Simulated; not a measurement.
## Is this Li2NiCl4 structure a true minimum?

The cell was found from a structure generator's guess, not taken from experiment.

Level of theory: DFT PBE, scalar-relativistic, plane waves, PAW. Plane waves to 420 eV, a k mesh through Γ of 6×6×8 on the computed 7-atom cell and Gaussian smearing (0.02 eV); collinear spin from starting moments 0.0 0.0 1.6 0.1 0.1 0.0 0.0 μB.

The cell below (7 atoms, space group Cmmm (No. 65)) is relaxed within its symmetry.

```cif
data_structure
_symmetry_space_group_name_H-M 'P 1'
_symmetry_Int_Tables_number 1
_cell_length_a 6.3066
_cell_length_b 6.3066
_cell_length_c 3.5629
_cell_angle_alpha 90.000
_cell_angle_beta 90.000
_cell_angle_gamma 109.012
_cell_volume 133.98
loop_
_atom_site_label
_atom_site_type_symbol
_atom_site_fract_x
_atom_site_fract_y
_atom_site_fract_z
_atom_site_occupancy
Li1 Li 0.50000 0.00000 0.50000 1
Li2 Li 0.00000 0.50000 0.50000 1
Ni1 Ni 0.00000 0.00000 0.00000 1
Cl1 Cl 0.22394 0.22394 0.50000 1
Cl2 Cl 0.77606 0.77606 0.50000 1
Cl3 Cl 0.76465 0.23535 0.00000 1
Cl4 Cl 0.23535 0.76465 0.00000 1
```

For the test it was strained at random (σ = 1.5 % a component), the atoms were moved at random (σ = 0.10 Å), and all was relaxed again on a coarse 4×2×2 mesh (in the run’s order of axes) with 0.10 eV smearing, with no symmetry imposed.

No Hubbard U is applied to the 3d shell of Ni. The magnetic state reached may not be the lowest.

**Question.** Does it come back?

**Answer.** It returns, within 1 meV/atom of the unmoved cell on that mesh and with the same symmetry when read at 0.1 Å. So it is stable against the distortions that fit this cell and that this random move excites. Modes that don't fit the cell aren't tested.

Wall times with 7 atoms in the input, where recorded: PBE single point, 4.6 s; PBE cell relaxation (2 runs), 33 s to 1.7 min each. They ran on one thread of Intel Xeon 6975P-C (Granite Rapids). Launch command: `dft run input.yaml --threads 1 --pin off --max-ram 2560MiB --backend cpu --events-out ev --progress --plain --runs-dir out`. Each time covers all that its run computed. The hosts were shared with other jobs. The program was a development build.
